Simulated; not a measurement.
**zigzag WS2 nanoribbon (N = 3, bare edges): bands by functional and under strain**

Aim: is the zigzag WS2 nanoribbon (N = 3, bare edges) a metal or a semiconductor?

Main program and level: unnamed code; DFT PBE, plane waves, PAW; relaxation of a wire's period, in the first sound run; inputs show where later runs differ.

### 1. Set-up

The cell holds 9 atoms: 3 W and 6 S. Cell: a = 13.426 Å, b = 10.140 Å, c = 3.180 Å, α = 90.0°, β = 90.0°, γ = 90.0°. Vacuum lies along a and b. The structure's axis is c.

Structure file:

```cif
data_structure
_symmetry_space_group_name_H-M 'P 1'
_symmetry_Int_Tables_number 1
_cell_length_a 13.4260
_cell_length_b 10.1400
_cell_length_c 3.1800
_cell_angle_alpha 90.000
_cell_angle_beta 90.000
_cell_angle_gamma 90.000
_cell_volume 432.92
loop_
_atom_site_label
_atom_site_type_symbol
_atom_site_fract_x
_atom_site_fract_y
_atom_site_fract_z
_atom_site_occupancy
W1 W 0.26069 0.50000 0.00000 1
S2 S 0.53418 0.65483 0.00000 1
S3 S 0.53418 0.34517 0.00000 1
W4 W 0.67093 0.50000 0.00000 1
S5 S 0.32906 0.65483 0.50000 1
S6 S 0.32906 0.34517 0.50000 1
W7 W 0.46581 0.50000 0.50000 1
S8 S 0.73930 0.65483 0.50000 1
S9 S 0.73930 0.34517 0.50000 1
```

### 2. The relaxed wire

Band widths follow the bond lengths, so the wire is relaxed first. The atoms and the third cell vector are free; the box across stays fixed as vacuum. Moments are seeded so that a magnetic state can form if it lies lower. A Fermi-Dirac smearing is set since the result may be a metal. The pressure printed is a third of the stress's trace over the whole box, vacuum included; only the stress along the axis is relaxed.

The input, input.yaml:

```yaml
crystal:
  lattice:
    - [13.426, 0.0, 0.0]
    - [0.0, 10.14, 0.0]
    - [0.0, 0.0, 3.18]
  atoms:
    - { symbol: W, position: [0.260688217, 0.5, 0.0], spin: 0.6 }
    - { symbol: S, position: [0.534183503, 0.654832347, 0.0] }
    - { symbol: S, position: [0.534183503, 0.345167653, 0.0] }
    - { symbol: W, position: [0.670931146, 0.5, 0.0], spin: 0.6 }
    - { symbol: S, position: [0.329062038, 0.654832347, 0.5] }
    - { symbol: S, position: [0.329062038, 0.345167653, 0.5] }
    - { symbol: W, position: [0.465809682, 0.5, 0.5] }
    - { symbol: S, position: [0.739304968, 0.654832347, 0.5] }
    - { symbol: S, position: [0.739304968, 0.345167653, 0.5] }
magnetization:
  spin_polarized: true
kpoints:
  mp_grid: { grid: [1, 1, 26] }
scf:
  occupations: { method: fermi_dirac, width: 0.05 }
hamiltonian:
  xc: pbe
relax:
  cell: { fix: [a, b, alpha, beta, gamma] }
  max_steps: 60
```

The run is started by

```sh
$ dft run input.yaml --threads 8 --pin off --max-ram 16384MiB --backend cpu --events-out ev --progress --plain --runs-dir out
```

Numbers of over 12 decimals in the logs are rounded to 6 here.

Log:

```text
Engine: dft, x86_64-unknown-linux-gnu
Pseudopotentials: kind: paw
Pseudopotential: W, paw, valence charge 14, recommended cutoff 420 eV (normal), W.paw
Pseudopotential: S, paw, valence charge 6, recommended cutoff 420 eV (normal), S.paw
Functional definition: PBE
  parameter kappa = 0.804
  parameter beta = 0.066725
  exchange = pbe_x(kappa = kappa, mu = beta*pi^2/3)
  correlation = pbe_c(beta = beta)
Crystal: 9 atoms, lattice volume = 432.924 Å³
Basis set: ecut = 420 eV, 8479 PW (Γ), exchange–correlation on 180×144×48 points (8 copies of the dense FFT grid, shifted against one another)
Bands: 49, of which v1, the nominal top of the filled ones, is band 39 counted from 1 (38 counted from 0)
Symmetry: 4 space group operations
Space group: Pmm2 (ITA 25), of the structure as read, at distance tolerance 7.6e-5 Å
Magnetic group: BNS 25.57 (UNI 155), of the structure as read, at distance tolerance 7.6e-5 Å
k-points: 14 of 26
Non-local potential: W, projectors of the file, l = 0: 3, l = 1: 2, l = 2: 2, l = 3: 1
Non-local potential: S, projectors of the file, l = 0: 2, l = 1: 2, l = 2: 2
PAW form: soft (Blöchl's): semilocal exchange-correlation on the pseudo side does not see the compensation charge
PAW one-centre angular grid: W, 590 points (default); XC on 64 Gauss nodes
PAW one-centre angular grid: S, 110 points (default); XC on 64 Gauss nodes
Initial density: superposition of atomic densities (neutral atoms: chi_scale 0, normalization atom)
Starting moments: Σ|m| = 1.2 μB on 2 of 9 sites
Initial wavefunctions: pseudopotential atomic-orbital guess
Functional: x = pbe(κ = 0.804, μ = 0.219515), c = pbe(β = 0.066725)
SCF iter   1: F=—  HF=-36571.986503 eV  |F-HF|=—  |Δ(HF+E_count)|=         —  Δρ=1.77e-2 (↑1.77e-2 ↓1.67e-2)  dr2=1.27e1  dr2_m=3.56e-2  M=0.513 μB ∫|m|=0.898 μB  β_m=0.30  ethr=3.10e-3  ⟨swp⟩=9.5  Hψ=6538  notcnv=0
Mixer restart at iter 1: flushing history
preconditioner: auto → LDOS  [metal: Δε(μ)=0.002 eV  Ē_g=8.119 eV  σ=0.050 eV  W_gap=0.01  n_scr=52 (ndim 8)  ℏωp=13.1 eV  f_vac=0.520  D(μ)=2.09/eV (n_scr^D=8)]
spin=Collinear: LDOS preconditioning applied to the charge; magnetization (m = ρ↑ − ρ↓) channel mixes plain (no charge-response kernel on spin).
SCF iter   2: F=—  HF=-36569.806829 eV  |F-HF|=—  |Δ(HF+E_count)|=    2.18e0  Δρ=1.02e-2 (↑1.02e-2 ↓9.69e-3)  dr2=3.66e0  dr2_m=2.69e-2  M=0.395 μB ∫|m|=0.839 μB  β_m=0.42  ethr=3.10e-3  ⟨swp⟩=3.0  Hψ=2648  notcnv=0  defer=56
SCF iter   3: F=—  HF=-36569.404184 eV  |F-HF|=—  |Δ(HF+E_count)|=   4.03e-1  Δρ=5.81e-3 (↑5.81e-3 ↓5.08e-3)  dr2=1.51e0  dr2_m=1.02e-2  M=0.461 μB ∫|m|=0.814 μB  β_m=0.58  ethr=3.10e-3  ⟨swp⟩=3.0  Hψ=2320  notcnv=0  defer=59
SCF iter   4: F=—  HF=-36569.394443 eV  |F-HF|=—  |Δ(HF+E_count)|=   9.74e-3  Δρ=2.87e-3 (↑2.25e-3 ↓2.87e-3)  dr2=1.80e-1  dr2_m=6.22e-3  M=0.545 μB ∫|m|=0.861 μB  β_m=0.64  ethr=1.93e-3  ⟨swp⟩=1.8  Hψ=1518  notcnv=0  defer=66
SCF iter   5: F=—  HF=-36569.442653 eV  |F-HF|=—  |Δ(HF+E_count)|=         —  Δρ=1.87e-3 (↑1.76e-3 ↓1.87e-3)  dr2=1.29e-1  dr2_m=4.77e-3  M=0.605 μB ∫|m|=0.876 μB  β_m=0.64  ethr=2.31e-4  ⟨swp⟩=2.8  Hψ=2131  notcnv=0  defer=77
SCF iter   6: F=—  HF=-36569.447276 eV  |F-HF|=—  |Δ(HF+E_count)|=   4.62e-3  Δρ=1.41e-3 (↑6.02e-4 ↓1.41e-3)  dr2=6.52e-2  dr2_m=1.99e-3  M=0.643 μB ∫|m|=0.941 μB  β_m=0.58  ethr=1.66e-4  ⟨swp⟩=2.0  Hψ=1886  notcnv=0  defer=77
SCF iter   7: F=—  HF=-36569.448418 eV  |F-HF|=—  |Δ(HF+E_count)|=   1.14e-3  Δρ=9.83e-4 (↑4.75e-4 ↓9.83e-4)  dr2=2.58e-2  dr2_m=1.34e-3  M=0.659 μB ∫|m|=0.985 μB  β_m=0.74  ethr=8.36e-5  ⟨swp⟩=2.0  Hψ=1807  notcnv=0  defer=77
SCF iter   8: F=—  HF=-36569.451902 eV  |F-HF|=—  |Δ(HF+E_count)|=   3.48e-3  Δρ=6.63e-4 (↑6.63e-4 ↓2.33e-4)  dr2=7.25e-3  dr2_m=6.62e-4  M=0.663 μB ∫|m|=1.112 μB  β_m=0.87  ethr=3.31e-5  ⟨swp⟩=2.0  Hψ=1527  notcnv=0  defer=77
SCF iter   9: F=—  HF=-36569.453585 eV  |F-HF|=—  |Δ(HF+E_count)|=   1.68e-3  Δρ=5.70e-4 (↑5.70e-4 ↓2.72e-4)  dr2=4.69e-3  dr2_m=5.55e-4  M=0.632 μB ∫|m|=1.197 μB  β_m=0.60  ethr=9.30e-6  ⟨swp⟩=2.0  Hψ=2048  notcnv=0  defer=77
SCF iter  10: F=—  HF=-36569.455100 eV  |F-HF|=—  |Δ(HF+E_count)|=         —  Δρ=3.37e-4 (↑3.37e-4 ↓3.09e-4)  dr2=7.22e-4  dr2_m=3.80e-4  M=0.575 μB ∫|m|=1.300 μB  β_m=0.86  ethr=6.01e-6  ⟨swp⟩=2.0  Hψ=2072  notcnv=0  defer=74
SCF iter  11: F=—  HF=-36569.455120 eV  |F-HF|=—  |Δ(HF+E_count)|=   2.03e-5  Δρ=1.55e-4 (↑1.16e-4 ↓1.55e-4)  dr2=2.66e-4  dr2_m=5.86e-5  M=0.566 μB ∫|m|=1.338 μB  β_m=0.83  ethr=9.25e-7  ⟨swp⟩=2.9  Hψ=2328  notcnv=0  defer=73
SCF iter  12: F=—  HF=-36569.455195 eV  |F-HF|=—  |Δ(HF+E_count)|=   7.52e-5  Δρ=6.81e-5 (↑6.81e-5 ↓6.04e-5)  dr2=5.89e-5  dr2_m=1.09e-5  M=0.564 μB ∫|m|=1.312 μB  β_m=0.71  ethr=3.41e-7  ⟨swp⟩=2.0  Hψ=2327  notcnv=0  defer=73
SCF iter  13: F=—  HF=-36569.455196 eV  |F-HF|=—  |Δ(HF+E_count)|=   9.30e-7  Δρ=3.98e-5 (↑3.98e-5 ↓3.73e-5)  dr2=2.77e-6  dr2_m=5.50e-6  M=0.564 μB ∫|m|=1.313 μB  β_m=0.77  ethr=7.55e-8  ⟨swp⟩=2.0  Hψ=2039  notcnv=0  defer=73
SCF iter  14: F=—  HF=-36569.455199 eV  |F-HF|=—  |Δ(HF+E_count)|=   2.64e-6  Δρ=6.37e-6 (↑6.17e-6 ↓6.37e-6)  dr2=6.60e-7  dr2_m=9.15e-8  M=0.563 μB ∫|m|=1.316 μB  β_m=0.75  ethr=3.56e-9  ⟨swp⟩=3.0  Hψ=2839  notcnv=0  defer=73
SCF iter  15: F=—  HF=-36569.455199 eV  |F-HF|=—  |Δ(HF+E_count)|=   6.47e-8  Δρ=2.61e-6 (↑2.61e-6 ↓2.32e-6)  dr2=5.14e-8  dr2_m=1.62e-8  M=0.563 μB ∫|m|=1.316 μB  β_m=0.72  ethr=8.46e-10  ⟨swp⟩=2.0  Hψ=2071  notcnv=0  defer=73
SCF iter  16: F=—  HF=-36569.455199 eV  |F-HF|=—  |Δ(HF+E_count)|=   2.29e-8  Δρ=5.66e-7 (↑5.66e-7 ↓5.38e-7)  dr2=9.66e-9  dr2_m=4.93e-10  M=0.563 μB ∫|m|=1.316 μB  β_m=0.78  ethr=6.59e-11  ⟨swp⟩=2.2  Hψ=2398  notcnv=0  defer=73
SCF iter  17: F=-36569.455199 eV  HF=-36569.455199 eV  |F-HF|=2.84e-9  |Δ(HF+E_count)|=   5.28e-9  Δρ=3.67e-7 (↑1.93e-7 ↓3.67e-7)  dr2=3.62e-9  dr2_m=1.02e-10  M=0.563 μB ∫|m|=1.316 μB  ethr=1.24e-11  ⟨swp⟩=2.0  Hψ=4422  notcnv=0
SCF 1 converged in 17 iterations: F = -36569.455199 eV  dr2 = 3.62e-9
  greatest PAW one-centre occupation: 1.000 electrons in one spin orbital (limit 2), on the W atom at site 3 (counted from 0), in its partial waves of l = 0
relax step   1: F+E_penalty+E_count = -36569.45519911 eV  Δ(F+E_penalty+E_count) = +0.000e0 eV  max|allowed force component| = 1.812e0 eV/Å  Δτ_max = 0.0000 Å  P = -1.181 GPa  Ω = 432.924 Å³  fix = [a, b, alpha, beta, gamma]  reactions: a -0.171, b -0.731 GPa  (17 SCF iters, dr2 threshold 1.00e-7 eV, accepted)
Crystal: 9 atoms, lattice volume = 419.652 Å³
[...]
relax step   5: F+E_penalty+E_count = -36569.77228484 eV  Δ(F+E_penalty+E_count) = -1.149e-2 eV  max|allowed force component| = 1.801e-1 eV/Å  Δτ_max = 0.0294 Å  P = -0.044 GPa  Ω = 423.989 Å³  energy of the carried Pulay correction = +5.395e-4 eV  fix = [a, b, alpha, beta, gamma]  reactions: a -0.189, b +0.107 GPa  (13 SCF iters, accepted)
[...]
relax step   6: F+E_penalty+E_count = -36569.77122282 eV  Δ(F+E_penalty+E_count) = +1.062e-3 eV  max|allowed force component| = 2.129e-1 eV/Å  Δτ_max = 0.0774 Å  P = +0.003 GPa  Ω = 423.747 Å³  energy of the carried Pulay correction = +5.543e-4 eV  fix = [a, b, alpha, beta, gamma]  (11 SCF iters, dr2 threshold 9.00e-7 eV, rejected (line search))
[...]
relax step   7: F+E_penalty+E_count = -36569.77930192 eV  Δ(F+E_penalty+E_count) = -7.017e-3 eV  max|allowed force component| = 6.784e-2 eV/Å  Δτ_max = 0.0379 Å  P = +0.007 GPa  Ω = 423.923 Å³  energy of the carried Pulay correction = +5.435e-4 eV  fix = [a, b, alpha, beta, gamma]  reactions: a -0.040, b +0.029 GPa  (15 SCF iters, accepted)
[...]
relax step   8: F+E_penalty+E_count = -36569.77992520 eV  Δ(F+E_penalty+E_count) = -6.233e-4 eV  max|allowed force component| = 1.689e-2 eV/Å  Δτ_max = 0.0116 Å  P = -0.002 GPa  Ω = 424.043 Å³  energy of the carried Pulay correction = +5.362e-4 eV  fix = [a, b, alpha, beta, gamma]  reactions: a -0.076, b +0.041 GPa  (12 SCF iters, dr2 threshold 2.88e-7 eV, accepted)
[...]
relax step   9: F+E_penalty+E_count = -36569.78002697 eV  Δ(F+E_penalty+E_count) = -1.018e-4 eV  max|allowed force component| = 5.786e-3 eV/Å  Δτ_max = 0.0041 Å  P = +0.001 GPa  Ω = 424.235 Å³  energy of the carried Pulay correction = +5.245e-4 eV  fix = [a, b, alpha, beta, gamma]  reactions: a -0.046, b +0.050 GPa  (11 SCF iters, dr2 threshold 1.78e-8 eV, accepted)
Initial wavefunctions: pseudopotential atomic-orbital guess (no wavefunctions were taken with the density)
iter 1 solved again at ethr=3.35e-7 eV; its pass at ethr=3.10e-3 eV (dr2=2.61e-4 eV) is discarded
SCF iter   1: F=—  HF=-36569.779412 eV  |F-HF|=—  |Δ(HF+E_count)|=         —  Δρ=1.14e-5 (↑1.14e-5 ↓1.13e-5)  dr2=3.81e-7  dr2_m=7.25e-10  M=0.612 μB ∫|m|=0.957 μB  β_m=0.65  ethr=3.35e-7  ⟨swp⟩=4.0  Hψ=10540  notcnv=0
preconditioner: auto → LDOS  [metal: Δε(μ)=0.026 eV  Ē_g=7.648 eV  σ=0.050 eV  W_gap=0.13  n_scr=38 (ndim 8)  ℏωp=13.2 eV  f_vac=0.535  D(μ)=4.51/eV (n_scr^D=20)]
spin=Collinear: LDOS preconditioning applied to the charge; magnetization (m = ρ↑ − ρ↓) channel mixes plain (no charge-response kernel on spin).
SCF iter   2: F=—  HF=-36569.779527 eV  |F-HF|=—  |Δ(HF+E_count)|=   1.15e-4  Δρ=3.89e-6 (↑3.89e-6 ↓3.86e-6)  dr2=3.99e-8  dr2_m=2.47e-10  M=0.612 μB ∫|m|=0.957 μB  β_m=0.60  ethr=4.88e-10  ⟨swp⟩=3.1  Hψ=3086  notcnv=0
SCF iter   3: F=—  HF=-36569.779527 eV  |F-HF|=—  |Δ(HF+E_count)|=   3.45e-8  Δρ=6.37e-7 (↑6.34e-7 ↓6.37e-7)  dr2=1.86e-9  dr2_m=1.30e-10  M=0.612 μB ∫|m|=0.957 μB  β_m=0.62  ethr=5.12e-11  ⟨swp⟩=2.2  Hψ=2249  notcnv=0
SCF iter   4: F=—  HF=-36569.779527 eV  |F-HF|=—  |Δ(HF+E_count)|=   1.35e-9  Δρ=2.02e-7 (↑2.02e-7 ↓1.94e-7)  dr2=3.99e-10  dr2_m=5.31e-11  M=0.612 μB ∫|m|=0.957 μB  β_m=0.66  ethr=2.38e-12  ⟨swp⟩=2.6  Hψ=2677  notcnv=0
SCF iter   5: F=—  HF=-36569.779527 eV  |F-HF|=—  |Δ(HF+E_count)|=  1.38e-10  Δρ=8.72e-8 (↑8.72e-8 ↓8.16e-8)  dr2=4.71e-11  dr2_m=1.83e-11  M=0.612 μB ∫|m|=0.957 μB  β_m=0.68  ethr=1.00e-12  ⟨swp⟩=2.0  Hψ=1957  notcnv=0
SCF iter   6: F=-36569.779527 eV  HF=-36569.779527 eV  |F-HF|=1.46e-11  |Δ(HF+E_count)|=  7.28e-12  Δρ=4.53e-8 (↑4.53e-8 ↓3.34e-8)  dr2=8.99e-12  dr2_m=4.99e-12  M=0.612 μB ∫|m|=0.957 μB  ethr=1.00e-12  ⟨swp⟩=3.3  Hψ=4771  notcnv=0
SCF 10 converged in 6 iterations: F = -36569.779527 eV  dr2 = 8.99e-12
relax step  10: F+E_penalty+E_count = -36569.77952703 eV  Δ(F+E_penalty+E_count) = +4.999e-4 eV  max|allowed force component| = 5.891e-3 eV/Å  Δτ_max = 0.0000 Å  P = +0.000 GPa  Ω = 424.235 Å³  fix = [a, b, alpha, beta, gamma]  reactions: a -0.046, b +0.050 GPa  stress off target by 2.71e-3 GPa on what of the cell is left free  SCF on the basis re-selected at this cell (its energy is not comparable with the rows above)  (6 SCF iters)
basis re-selected at this cell: Δ(F+E_penalty+E_count) = +4.999e-4 eV, ΔP = -0.000 GPa vs the last step (what re-selecting the basis moved, of the pressure what is left beyond the Pulay correction that the steps carried, after the strain that the cell walked since its last selection, with what the two solves' SCF thresholds leave and, on support functions, any second-order correction that the steps lacked; it is no m [...]
SCF converged after 6 iterations
Magnetization: 0.6123 μB (39.3062 up, 38.6938 down)
Absolute magnetization: 0.9574 μB (∫|ρ↑−ρ↓|, with the PAW one-centre terms)
Spin contamination: 0.1350 ħ² per cell (⟨S²⟩ above its minimum at these occupations)
Per-site moments (μB) at R_I (Å): [(0.292355, 0.977799), (0.00388003, 0.995851), (0.00388003, 0.995851), (0.018900, 0.982950), (-0.00154189, 0.977799), (-0.00154189, 0.977799), (0.050188, 0.995851), (-0.045098, 0.982950), (-0.045098, 0.982950)]
Free energy (F): -36569.779527 eV
Harris-Foulkes:  -36569.779527 eV  (|F-HF|=1.46e-11)
Internal energy: -36569.741776 eV  (E = F + TS)
E sigma→0 (E₀):  -36569.760651 eV
Entropy (-TS):   -0.037752 eV (-4.195 meV/atom)
Fermi energy:    1.057263 eV
--- Per-component energies (eV) ---
  E_band       = -1358.135353
  E_kinetic    = 1989.012619
  E_local      = -19800.763106  (includes V_loc(G=0)·N_el)
  E_nonlocal   = 173.989842
  E_hartree    = 8960.560921
  E_xc         = -1380.114652
  E_vxc        = -1236.314563  (∫ρ·V_xc dr)
  E_paw        = -29289.387634  (= ΣΔE_a)
  E_vpaw       = -405.181738  (= ΣTr[D̂ρ^β])
  E_aug_tail   = -0.000176  (compensation charges beyond the density's cutoff)
  E_ewald      = 2776.960411
  E_smearing   = -0.037752  (= −TS)
  E_closure    = -0.000000  (closes the sum)
  Σ components = -36569.779527   (vs F -36569.779527, Δ=0.00e0)
--- Forces (eV/Å), atoms counted from 1 ---
  atom   1  W     -0.00589048     0.00000000     0.00000000
  atom   2  S      0.00357749     0.00199072     0.00000000
  atom   3  S      0.00357749    -0.00199072     0.00000000
  atom   4  W     -0.00329477     0.00000000     0.00000000
  atom   5  S      0.00118326     0.00515310     0.00000000
  atom   6  S      0.00118326    -0.00515310     0.00000000
  atom   7  W     -0.00471689     0.00000000     0.00000000
  atom   8  S      0.00219238     0.00191520     0.00000000
  atom   9  S      0.00219238    -0.00191520     0.00000000
  max |Σ_I F_I| component: 4.13e-6 eV/Å
--- Stress (GPa, compression-positive) ---
       -0.046171       0.000000       0.000000
        0.000000       0.050288       0.000000
        0.000000       0.000000      -0.002708
  P = ⅓ Tr σ = 0.0005 GPa (0.005 kbar)
--- Relaxed structure (9 steps of the walk, 7 accepted, 1 SCFs on fresh bases) ---
  F+E_penalty+E_count = -36569.77952703 eV   max|allowed force component| = 5.891e-3 eV/Å   (the final SCF, on the basis selected at the relaxed cell)
  cell:  # Å, volume = 424.2353 Å³
    - [13.426, 0.0, 0.0]
    - [0.0, 10.14, 0.0]
    - [0.0, 0.0, 3.116177]
  atoms:
    - { symbol: W, position: [0.278212, 0.5, 0.0] }
    - { symbol: S, position: [0.532831, 0.653021, 0.0] }
    - { symbol: S, position: [0.532831, 0.346979, 0.0] }
    - { symbol: W, position: [0.673439, 0.5, 0.0] }
    - { symbol: S, position: [0.319134, 0.667636, 0.5] }
    - { symbol: S, position: [0.319134, 0.332364, 0.5] }
    - { symbol: W, position: [0.458606, 0.5, 0.5] }
    - { symbol: S, position: [0.744172, 0.651141, 0.5] }
    - { symbol: S, position: [0.744172, 0.348859, 0.5] }
```

The job ended after 99 s (8 threads of Intel Xeon Platinum 8488C (Sapphire Rapids), shared host; peak memory 1.5 GiB).

Relaxation path:

| step | energy less that of the first step (eV) | largest force component (eV/Å) | pressure (GPa) | volume (Å³) |
| --- | --- | --- | --- | --- |
| 1 | 0.0000 | 1.8119 | -1.18 | 432.92 |
| 2 | -0.2324 | 0.7471 | 0.75 | 419.65 |
| 3 | -0.3056 | 0.1539 | -0.02 | 424.26 |
| 4 | -0.2945 | 0.7244 | -0.41 | 423.94 |
| 5 | -0.3171 | 0.1801 | -0.04 | 423.99 |
| 6 | -0.3160 | 0.2129 | 0.00 | 423.75 |
| 7 | -0.3241 | 0.0678 | 0.01 | 423.92 |
| 8 | -0.3247 | 0.0169 | 0.00 | 424.04 |
| 9 | -0.3248 | 0.0058 | 0.00 | 424.24 |
| 10* | -0.3243 | 0.0059 | 0.00 | 424.24 |

Relaxation steps marked * repeat the geometry before them on a plane-wave basis chosen anew for their cell, so energy and pressure can jump there. Relaxation steps 4, 6 were tried and not accepted.

Forces are held to the 4 operations that the run works with; a distortion that breaks them can't arise in this run.

| cell as run | before | after | change |
| --- | --- | --- | --- |
| c (Å) | 3.180 | 3.116 | -2.0 % |

The atoms that moved most (Å, along periodic axes as changes of fractional coordinates times the final cell, across vacuum about the mean position):

| atom | dx | dy | dz | length |
| --- | --- | --- | --- | --- |
| W1 | 0.235 | 0.000 | 0.000 | 0.235 |
| S5 | -0.133 | 0.130 | 0.000 | 0.186 |
| S6 | -0.133 | -0.130 | 0.000 | 0.186 |
| W7 | -0.097 | 0.000 | 0.000 | 0.097 |
| S9 | 0.065 | 0.037 | 0.000 | 0.075 |
| S8 | 0.065 | -0.037 | 0.000 | 0.075 |
| W4 | 0.034 | 0.000 | 0.000 | 0.034 |
| S3 | -0.018 | 0.018 | 0.000 | 0.026 |

The relaxed structure:

```cif
data_structure
_symmetry_space_group_name_H-M 'P 1'
_symmetry_Int_Tables_number 1
_cell_length_a 13.4260
_cell_length_b 10.1400
_cell_length_c 3.1162
_cell_angle_alpha 90.000
_cell_angle_beta 90.000
_cell_angle_gamma 90.000
_cell_volume 424.24
loop_
_atom_site_label
_atom_site_type_symbol
_atom_site_fract_x
_atom_site_fract_y
_atom_site_fract_z
_atom_site_occupancy
W1 W 0.27821 0.50000 0.00000 1
S2 S 0.53283 0.65302 0.00000 1
S3 S 0.53283 0.34698 0.00000 1
W4 W 0.67344 0.50000 0.00000 1
S5 S 0.31913 0.66764 0.50000 1
S6 S 0.31913 0.33236 0.50000 1
W7 W 0.45861 0.50000 0.50000 1
S8 S 0.74417 0.65114 0.50000 1
S9 S 0.74417 0.34886 0.50000 1
```

Numbers from this step:

| Property | Result |
| --- | --- |
| energy at zero smearing | -36569.7607 eV |
| total moment | 0.6123 μB |
| absolute moment | 0.9574 μB |
| cell length along the wire | 3.116 Å |

Site moment by atom:

| atom | site moment (μB) |
| --- | --- |
| W1 | 0.292 |
| S2 | 0.004 |
| S3 | 0.004 |
| W4 | 0.019 |
| S5 | -0.002 |
| S6 | -0.002 |
| W7 | 0.050 |
| S8 | -0.045 |
| S9 | -0.045 |

The cell's length comes to 3.116 Å with an absolute moment of 0.96 μB a cell.

(Part 1 of 4 ends here.)

[Logs are printed without paths, hosts, clocks, repeated set-up lines and the standing remarks that a program may print on its own settings, such as how far it seeks lower states.]

[Hosts, paths, dates, database ids (printed as entryN), source tags and the programs' standing remarks are cut or masked in the printed files.]
